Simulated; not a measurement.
Two free-standing sheets computed with an electronic-structure code: MgSe (honeycomb monolayer, relaxed with r2SCAN, a = 4.281 Å); SrCl2 (2H monolayer, relaxed with r2SCAN, a = 4.187 Å). These are one-electron levels of isolated sheets against the vacuum level; interface dipoles and quasiparticle corrections are left out. The cells were built from prototypes, so some may not be known phases; no magnetic order is allowed.

| level | MgSe valence top (eV) | MgSe conduction bottom (eV) | SrCl2 valence top (eV) | SrCl2 conduction bottom (eV) |
| --- | --- | --- | --- | --- |
| PBE | -5.68 | -2.88 | -8.12 | -3.09 |
| r2SCAN | -5.95 | -2.44 | -8.50 | -3.05 |
| HSE06 | -6.32 | -2.51 | -9.09 | -2.79 |
| HSE06+SOC | -6.32 | -2.51 | -9.09 | -2.79 |
| PBE0 | -6.71 | -2.19 | -9.49 | -2.46 |

**Work out the band offsets of the pair with HSE06+SOC.** Valence offset: -6.32 − (-9.09) = 2.77 eV, with MgSe on top. Conduction offset: |-2.51 − (-2.79)| = 0.28 eV, with SrCl2 lower.

**Which type of alignment is that, and where do carriers collect?** Type II: holes collect in MgSe and electrons in SrCl2, across an interlayer gap of -2.79 − (-6.32) = 3.53 eV. All levels in the table give this type.

**What is the lattice mismatch?** (4.187 − 4.281)/4.281 = -2.2 %, so a stack forms a moiré pattern or strains both layers.

**Do the edges of MgSe straddle the water redox levels at pH 0, −4.44 and −5.67 eV?** The conduction bottom, -2.51 eV, lies 1.93 eV above H⁺/H₂, and the valence top, -6.32 eV, 0.65 eV below O₂/H₂O: yes, before overpotentials and solvation.

Only the levels marked +SOC include spin-orbit coupling.

Where an edge lies off the special points, it is a point of the mesh or the k point where a search put PBE's edge or least direct gap, reused for the other functionals, whose own edges may lie a little apart; PBE's own value is read along its path and can be a few hundredths of an eV high.

The meshes of the hybrids are coarse, so their gaps aren't converged to the digits shown.

Cost: 14 timed runs behind this (inputs of 2 to 3 atoms) needed 7.7 to 71 s of wall time each (median 18 s), on 2 threads of AMD EPYC 7R13 (Zen 3), plus one NVIDIA H100 GPU for 10 of the runs. For example: PBE band structure (2 runs), 9 to 11 s each on 2 threads; PBE relaxation (2 runs), 13 to 16 s each on one NVIDIA H100 GPU, with 2 threads; r2SCAN single point (2 runs), 13 to 20 s each on 2 threads; PBE0 single point (2 runs), 32 to 41 s each on one NVIDIA H100 GPU, with 2 threads. This isn't a like-for-like benchmark. The hosts were shared with other jobs. The program was a development build.
